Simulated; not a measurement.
**MnIr (Pm-3m) at 3 levels of theory**

One geometry, relaxed with PBE; plane waves with PAW potentials, scalar-relativistic. Collinear spin, ending at 4.0 μB a primitive cell. Gaps are the least over mesh and band path; pressure is positive in compression.

```cif
data_structure
_symmetry_space_group_name_H-M 'Pm-3m'
_symmetry_Int_Tables_number 221
_cell_length_a 3.0377
_cell_length_b 3.0377
_cell_length_c 3.0377
_cell_angle_alpha 90.000
_cell_angle_beta 90.000
_cell_angle_gamma 90.000
_cell_volume 28.03
loop_
_atom_site_label
_atom_site_type_symbol
_atom_site_symmetry_multiplicity
_atom_site_Wyckoff_symbol
_atom_site_fract_x
_atom_site_fract_y
_atom_site_fract_z
_atom_site_occupancy
Mn1 Mn 1 a 0.00000 0.00000 0.00000 1
Ir1 Ir 1 b 0.50000 0.50000 0.50000 1
```

```json
{"level": "PBE", "cutoff (eV)": "420", "k mesh": "18×18×18", "gap (eV)": "0", "pressure (GPa)": "0.0", "largest moment (μB)": "3.37"}
```

**Question.** What comes out on the same cell with r2SCAN, LDA?

**Answer.**
```tsv
level	cutoff (eV)	k mesh	gap (eV)	pressure (GPa)	largest moment (μB)
r2SCAN	500	18×18×18	0	-2.0	3.63
LDA	420	18×18×18	0	-15.7	3.28
```

The state reached may not be the lowest one. Spin-orbit coupling matters for the bands of heavy elements and is left out.

It was reached by relaxing an invented guess, and it needn't be the stable form of this composition.

Timing: 4 of the runs behind this (inputs of 2 atoms) needed 1.7 to 6.4 min of wall time each, on one thread of Intel Xeon at 2.7 GHz. For example: LDA single point, 2.2 min; r2SCAN single point, 4.1 min; PBE cell relaxation, 6.4 min. The times give a sense of scale, and aren't a controlled comparison. The hosts were shared, and the program was a development build.
